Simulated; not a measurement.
BeCdO2 (Pna2_1) at 2 levels of theory

One geometry, relaxed with PBE; plane waves with PAW potentials, scalar-relativistic. No spin polarisation. Gaps are the least over mesh and band path; pressure is positive in compression.

```cif
data_structure
_symmetry_space_group_name_H-M 'Pna2_1'
_symmetry_Int_Tables_number 33
_cell_length_a 5.2898
_cell_length_b 6.4633
_cell_length_c 5.0710
_cell_angle_alpha 90.000
_cell_angle_beta 90.000
_cell_angle_gamma 90.000
_cell_volume 173.37
loop_
_atom_site_label
_atom_site_type_symbol
_atom_site_symmetry_multiplicity
_atom_site_Wyckoff_symbol
_atom_site_fract_x
_atom_site_fract_y
_atom_site_fract_z
_atom_site_occupancy
Be1 Be 4 a 0.43713 0.62502 0.50309 1
Cd1 Cd 4 a 0.90901 0.37781 0.49674 1
O1 O 4 a 0.12626 0.67150 0.43410 1
O2 O 4 a 0.52859 0.42426 0.32407 1
```

```csv
level,cutoff (eV),k mesh,gap (eV),pressure (GPa)
PBE,420,6×4×6,1.41,0.0
```

Q: What comes out on the same cell with r2SCAN?

A:
| level | cutoff (eV) | k mesh | gap (eV) | pressure (GPa) |
| --- | --- | --- | --- | --- |
| r2SCAN | 500 | 6×4×6 | 1.82 | -4.7 |

It was reached by relaxing an invented guess, and it needn't be the stable form of this composition.

Wall times with 16 atoms in the input, where recorded: PBE cell relaxation (2 runs), 1.8 to 6.9 min each; PBE single point, 7.5 min; r2SCAN single point, 9.5 min. They ran on one thread of Intel Xeon at 2.7 GHz. This isn't a like-for-like benchmark. The hosts were shared, so the times are rough. The program was a development build.
